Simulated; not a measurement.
Structure relaxation of CdC₃

Method: DFT PBE, scalar-relativistic, plane waves, PAW. Cutoff 420 eV, Γ-centred k mesh, Gaussian smearing, no spin polarisation in the final step.

A relaxed cell is given with its space group left out.

```
CELL_PARAMETERS angstrom
4.44774 0.00000 0.00000
0.00000 4.44774 0.00000
0.00000 0.00000 4.44774
ATOMIC_POSITIONS crystal
Cd 0.00000 0.00000 0.00000
Cd 0.50000 0.50000 0.50000
C 0.00000 0.50000 0.25000
C 0.00000 0.50000 0.75000
C 0.25000 0.00000 0.50000
C 0.75000 0.00000 0.50000
C 0.50000 0.75000 0.00000
C 0.50000 0.25000 0.00000
```

The zero of energy is the elements' standard structures at the same level; no fitted shifts are applied.

(1) What space group does it have?

(2) How far does it lie from the elements in energy?

(3) Is it a metal?

Answers

(1) Pm-3n (No. 223). Conventional cell: a = 4.448 Å. Cd has 12 C at 2.49 Å; C is coordinated by 2 C at 2.22 Å, 4 Cd at 2.49 Å and 8 C at 2.72 Å.

(2) 3.48 eV/atom.

(3) Yes, bands cross the Fermi level on the 8×8×8 mesh.

The final run used a 8×8×8 mesh on its 8-atom cell and 0.10 eV smearing. The k mesh leaves about 4 meV/atom of noise in metals. The cell came from a trial start, so CdC₃ may not exist in this structure.

Cost: 3 runs of about 0.78 core-minutes in all, on Arm Neoverse V1 (shared hosts).